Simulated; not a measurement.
Theory: DFT PBE, scalar-relativistic, plane waves, PAW. All cells share a 420 eV cutoff and Γ-centred k meshes spaced about 0.3 Å⁻¹ or finer (0.25 for metals, 2π included). Collinear spin where magnetic atoms keep a moment.

Temperature and zero-point effects are left out.

Two relaxed structures of CrB3P4:

1. (ferromagnetic moments up to 2.2 μB)

```yaml
crystal:
  lattice:
    - [-2.28349, 2.28349, 4.44211]
    - [2.28349, -2.28349, 4.44211]
    - [2.28349, 2.28349, -4.44211]
  atoms:
    - { symbol: Cr, position: [0.00000, 0.00000, 0.00000] }
    - { symbol: B, position: [0.75000, 0.25000, 0.50000] }
    - { symbol: B, position: [0.25000, 0.75000, 0.50000] }
    - { symbol: B, position: [0.50000, 0.50000, 0.00000] }
    - { symbol: P, position: [0.00000, 0.50000, 0.50000] }
    - { symbol: P, position: [0.27476, 0.27476, 0.00000] }
    - { symbol: P, position: [0.50000, 0.00000, 0.50000] }
    - { symbol: P, position: [0.72524, 0.72524, 0.00000] }
```

2. (no moments)

```yaml
crystal:
  lattice:
    - [4.57225, 0.00000, 0.00000]
    - [0.00000, 4.57225, 0.00000]
    - [0.00000, 0.00000, 4.57225]
  atoms:
    - { symbol: Cr, position: [0.00000, 0.00000, 0.00000] }
    - { symbol: B, position: [0.50000, 0.00000, 0.00000] }
    - { symbol: B, position: [0.00000, 0.00000, 0.50000] }
    - { symbol: B, position: [0.00000, 0.50000, 0.00000] }
    - { symbol: P, position: [0.27773, 0.27773, 0.27773] }
    - { symbol: P, position: [0.72227, 0.72227, 0.27773] }
    - { symbol: P, position: [0.72227, 0.27773, 0.72227] }
    - { symbol: P, position: [0.27773, 0.72227, 0.72227] }
```

Question: Which is lower in energy, and by how much?

Answer: Cell 2 is lower, by 0.49 eV/atom. Cell 1 has Cr and B ordered on rock salt sites, space group I4/mmm (No. 139), 11.6 Å³/atom and no gap on its mesh; cell 2 has space group P-43m (No. 215), 11.9 Å³/atom and no gap. The shortest distance is 2.00 Å (B–P) in cell 1 and 2.06 Å (B–P) in cell 2. Their magnetic states differ too. The lower one is the more open, so pressure narrows the difference. Even the lower one lies +0.12 eV/atom against the reference forms of the elements (uncorrected), so neither is stable at this level. In cell 1, Cr is surrounded by 4 P at 2.28 Å and 2 P at 2.44 Å; B on a site of symmetry -4m2 is surrounded by 6 P at 2.22–2.29 Å; around P on a site of symmetry mmm lie 4 B at 2.22–2.28 Å and 2 Cr at 2.28 Å; 2 more sites not described. In cell 2, Cr is surrounded by 4 P at 2.20 Å and 6 B at 2.29 Å; B has 4 P at 2.06 Å and 2 Cr at 2.29 Å; P is surrounded by 3 B at 2.06 Å and 1 Cr at 2.20 Å. Both come from trial cells of a structure search, whose lowest cell (P-43m, 13.6 Å³/atom) lies 144 meV/atom below the lower of the two.

The magnetic state reached may not be the lowest. Trial moments fell under 0.15 μB along the way in P-43m; another start might hold them. Cells relaxed within their symmetry can be saddle points. Some structure types and database cells were kept out of the candidates from the start, so a known form may be missing.

Cost: 4 of the runs behind this (PBE cell relaxation; inputs of 8 atoms) needed 20 s to 2 min of wall time each, on one thread of Intel Xeon Platinum 8488C (Sapphire Rapids). Launch command: `dft run input.yaml --threads 1 --pin off --max-ram 2560MiB --backend cpu --events-out ev --progress --plain --runs-dir out`. The hosts were shared with other jobs. The program was a development build.
